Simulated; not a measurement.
A plane-wave DFT run (scalar-relativistic PAW potentials unless the input names others): input and command.

```yaml
crystal:
  lattice:
    - [3.5548246257, 0.0, 0.0]
    - [0.0, 3.5548246257, 0.0]
    - [0.0, 0.0, 4.9976556691]
  atoms:
    - { symbol: Fe, position: [0.0, 0.0, 0.704330973], spin: 2.21 }
    - { symbol: C, position: [0.5, 0.5, 0.4533386879] }
    - { symbol: O, position: [0.5, 0.5, 0.2209458602] }
    - { symbol: O, position: [0.5, 0.0, 0.6316922394] }
    - { symbol: O, position: [0.0, 0.5, 0.6316922394] }
basis:
  ecutwfc: 420
kpoints:
  mp_grid: { grid: [10, 10, 8], shift: [0.5, 0.5, 0.5] }
hamiltonian:
  xc: pbesol
scf:
  occupations: { method: gaussian, width: 0.1 }
output:
  forces: true
  eigenvalues: true
  stress: true
magnetization:
  spin_polarized: true
```

```bash
dft run input.yaml --threads 1 --pin off --max-ram 2560MiB --backend cpu --events-out ev --progress --plain --runs-dir out
```

Abridged log:
```
Pseudopotentials: kind: paw
Pseudopotential: Fe, paw, valence charge 16, recommended cutoff 420 eV (normal)
Pseudopotential: C, paw, valence charge 4, recommended cutoff 420 eV (normal)
Pseudopotential: O, paw, valence charge 6, recommended cutoff 420 eV (normal)
Functional definition: PBEsol
Crystal: 5 atoms, lattice volume = 63.154 Å³
Basis set: ecut = 420 eV, 1245 PW (Γ), exchange–correlation on 48×48×72 points (8 copies of the dense FFT grid, shifted against one another)
Bands: 26, of which v1, the nominal top of the filled ones, is band 19 counted from 1 (18 counted from 0)
Symmetry: 8 space group operations
Space group: P4mm (ITA 99), of the structure as read, at distance tolerance 4.0e-5 Å
Magnetic group: BNS 99.163 (UNI 823), of the structure as read, at distance tolerance 4.0e-5 Å
k-points: 60 of 800 (time reversal used)
Initial density: superposition of atomic densities (chi_scale 0.1, normalization cell, long waves kept (reshape's long-wave potential 0.16 eV rms))
Starting moments: Σ|m| = 2.21 μB on 1 of 5 sites
Initial wavefunctions: pseudopotential atomic-orbital guess
Functional: x = pbesol(κ = 0.804, μ = 0.12345679), c = pbesol(β = 0.046)
SCF iter   1: F=—  HF=-6372.472825 eV  |F-HF|=—  |Δ(HF+E_count)|=         —  Δρ=8.68e-2 (↑8.68e-2 ↓8.24e-2) dr2=1.85e1  dr2_m=1.71e-1  M=2.137 μB ∫|m|=2.196 μB  β_m=0.30  ethr=3.10e-3  ⟨swp⟩=6.0  Hψ=13803  notcnv=0
Mixer restart at iter 1: flushing history
spin=Collinear: Kerker preconditioning applied to the charge; magnetization (m = ρ↑ − ρ↓) channel mixes plain (no charge-response kernel on spin).
SCF iter   2: F=—  HF=-6373.024070 eV  |F-HF|=—  |Δ(HF+E_count)|=   5.51e-1  Δρ=4.28e-2 (↑4.28e-2 ↓3.09e-2) dr2=3.64e0  dr2_m=1.75e-1  M=2.283 μB ∫|m|=2.424 μB  β_m=0.36  ethr=3.10e-3  ⟨swp⟩=3.0  Hψ=7643  notcnv=0  defer=119
SCF iter   3: F=—  HF=-6372.884592 eV  |F-HF|=—  |Δ(HF+E_count)|=   1.39e-1  Δρ=2.34e-2 (↑2.34e-2 ↓2.05e-2) dr2=1.48e0  dr2_m=5.90e-2  M=2.304 μB ∫|m|=2.482 μB  β_m=0.56  ethr=3.10e-3  ⟨swp⟩=2.0  Hψ=4821  notcnv=0  defer=112
SCF iter   4: F=—  HF=-6372.512213 eV  |F-HF|=—  |Δ(HF+E_count)|=   3.72e-1  Δρ=1.30e-2 (↑8.59e-3 ↓1.30e-2) dr2=3.41e-1  dr2_m=6.53e-3  M=2.360 μB ∫|m|=2.611 μB  β_m=0.72  ethr=3.10e-3  ⟨swp⟩=2.2  Hψ=5177  notcnv=0  defer=113
SCF iter   5: F=—  HF=-6372.528078 eV  |F-HF|=—  |Δ(HF+E_count)|=   1.59e-2  Δρ=8.95e-3 (↑5.53e-3 ↓8.95e-3) dr2=1.35e-1  dr2_m=3.69e-3  M=2.372 μB ∫|m|=2.646 μB  β_m=0.83  ethr=8.96e-4  ⟨swp⟩=2.0  Hψ=4756  notcnv=0  defer=123
SCF iter   6: F=—  HF=-6372.530659 eV  |F-HF|=—  |Δ(HF+E_count)|=   2.58e-3  Δρ=3.64e-3 (↑3.09e-3 ↓3.64e-3) dr2=2.69e-2  dr2_m=8.67e-4  M=2.340 μB ∫|m|=2.632 μB  β_m=0.92  ethr=3.56e-4  ⟨swp⟩=2.6  Hψ=5726  notcnv=0  defer=123
SCF iter   7: F=—  HF=-6372.536930 eV  |F-HF|=—  |Δ(HF+E_count)|=   6.27e-3  Δρ=2.77e-3 (↑1.68e-3 ↓2.77e-3) dr2=1.06e-2  dr2_m=4.28e-4  M=2.326 μB ∫|m|=2.621 μB  β_m=0.96  ethr=7.09e-5  ⟨swp⟩=1.6  Hψ=4498  notcnv=0  defer=123
SCF iter   8: F=—  HF=-6372.538679 eV  |F-HF|=—  |Δ(HF+E_count)|=   1.75e-3  Δρ=1.52e-3 (↑1.29e-3 ↓1.52e-3) dr2=4.68e-3  dr2_m=6.81e-5  M=2.326 μB ∫|m|=2.624 μB  β_m=0.82  ethr=2.79e-5  ⟨swp⟩=2.0  Hψ=5218  notcnv=0  defer=123
SCF iter   9: F=—  HF=-6372.538462 eV  |F-HF|=—  |Δ(HF+E_count)|=   2.18e-4  Δρ=3.13e-4 (↑2.39e-4 ↓3.13e-4) dr2=2.29e-4  dr2_m=1.43e-5  M=2.326 μB ∫|m|=2.624 μB  β_m=0.91  ethr=1.23e-5  ⟨swp⟩=2.0  Hψ=4203  notcnv=0  defer=123
SCF iter  10: F=—  HF=-6372.538856 eV  |F-HF|=—  |Δ(HF+E_count)|=   3.95e-4  Δρ=2.91e-4 (↑1.11e-4 ↓2.91e-4) dr2=1.12e-4  dr2_m=6.83e-6  M=2.326 μB ∫|m|=2.623 μB  β_m=0.95  ethr=6.02e-7  ⟨swp⟩=2.0  Hψ=4519  notcnv=0  defer=123
SCF iter  11: F=—  HF=-6372.538938 eV  |F-HF|=—  |Δ(HF+E_count)|=   8.14e-5  Δρ=4.59e-5 (↑4.37e-5 ↓4.59e-5) dr2=8.39e-6  dr2_m=1.26e-7  M=2.326 μB ∫|m|=2.623 μB  β_m=0.98  ethr=2.95e-7  ⟨swp⟩=2.0  Hψ=4438  notcnv=0  defer=123
SCF iter  12: F=—  HF=-6372.539021 eV  |F-HF|=—  |Δ(HF+E_count)|=   8.34e-5  Δρ=2.50e-5 (↑1.91e-5 ↓2.50e-5) dr2=1.12e-6  dr2_m=1.06e-7  M=2.326 μB ∫|m|=2.623 μB  β_m=0.99  ethr=2.21e-8  ⟨swp⟩=2.0  Hψ=4573  notcnv=0  defer=123
SCF iter  13: F=—  HF=-6372.539022 eV  |F-HF|=—  |Δ(HF+E_count)|=   8.38e-7  Δρ=2.38e-5 (↑1.78e-5 ↓2.38e-5) dr2=1.08e-6  dr2_m=1.07e-8  M=2.326 μB ∫|m|=2.623 μB  β_m=0.97  ethr=2.94e-9  ⟨swp⟩=2.0  Hψ=5037  notcnv=0  defer=123
SCF iter  14: F=—  HF=-6372.539022 eV  |F-HF|=—  |Δ(HF+E_count)|=   1.68e-8  Δρ=1.62e-5 (↑1.27e-5 ↓1.62e-5) dr2=4.09e-7  dr2_m=5.13e-9  M=2.326 μB ∫|m|=2.623 μB  β_m=0.85  ethr=2.83e-9  ⟨swp⟩=2.0  Hψ=5244  notcnv=0  defer=123
SCF iter  15: F=—  HF=-6372.539022 eV  |F-HF|=—  |Δ(HF+E_count)|=   1.99e-8  Δρ=7.25e-6 (↑3.37e-6 ↓7.25e-6) dr2=7.11e-8  dr2_m=2.92e-9  M=2.326 μB ∫|m|=2.623 μB  β_m=0.92  ethr=1.08e-9  ⟨swp⟩=2.0  Hψ=3515  notcnv=0  defer=123
SCF iter  16: F=-6372.539022 eV  HF=-6372.539022 eV  |F-HF|=1.83e-9  |Δ(HF+E_count)|=   3.91e-9  Δρ=1.19e-6 (↑7.20e-7 ↓1.19e-6) dr2=2.95e-9  dr2_m=1.44e-10  M=2.326 μB ∫|m|=2.623 μB  ethr=1.87e-10  ⟨swp⟩=8.8  Hψ=13844  notcnv=0
SCF 1 converged in 16 iterations: F = -6372.539022 eV  dr2 = 2.95e-9
SCF converged after 16 iterations
Magnetization: 2.3261 μB (20.1630 up, 17.8370 down)
Absolute magnetization: 2.6276 μB (∫|ρ↑−ρ↓|, with the PAW one-centre terms)
Spin contamination: 0.1193 ħ² per cell (⟨S²⟩ above its minimum at these occupations)
Per-site moments (μB) at R_I (Å): [(1.99126385, 0.74831871), (-0.03971149, 0.47908547), (0.00854484, 0.47908547), (0.02365884, 0.74831871), (0.02365884, 0.74831871)]
Free energy (F): -6372.539022 eV
Harris-Foulkes:  -6372.539022 eV  (|F-HF|=1.83e-9)
Internal energy: -6372.528409 eV  (E = F + TS)
E sigma→0 (E₀):  -6372.533716 eV
Entropy (-TS):   -0.010613 eV (-2.123 meV/atom)
Fermi energy:    5.210724 eV
--- Forces (eV/Å), atoms counted from 1 ---
  atom   1  Fe     0.00000000     0.00000000     0.02018982
  atom   2  C      0.00000000     0.00000000    -0.07366729
  atom   3  O      0.00000000     0.00000000     0.02586023
  atom   4  O      0.00000000     0.00000000     0.01386201
  atom   5  O      0.00000000     0.00000000     0.01386201
--- Stress (GPa, compression-positive) ---
       -0.278075       0.000000       0.000000
        0.000000      -0.278075       0.000000
        0.000000       0.000000       0.097109
  P = ⅓ Tr σ = -0.1530 GPa (-1.530 kbar)
```

Apart from outputs, empty bands and the relaxation, which only the reference makes, the input differs from a reference run on usual settings in kpoints.mp_grid.shift: not typed → [0.5, 0.5, 0.5]. The reference, at the same geometry, ended its own course with pressure 0.02 GPa, largest force 0.000 eV/Å, no gap on the mesh. This run converged in 16 SCF iterations with an energy at zero smearing 0.44 meV/atom below the reference's, pressure -0.15 GPa, largest force 0.074 eV/Å, no gap on the mesh.

Moments start parallel, and another magnetic order may lie lower. No Hubbard U is used, which oxides and halides of open 3d shells often need for their gap.

The run took 31 s on 1 thread of Arm Neoverse V2, with other jobs on the host, peak memory 0.46 GiB.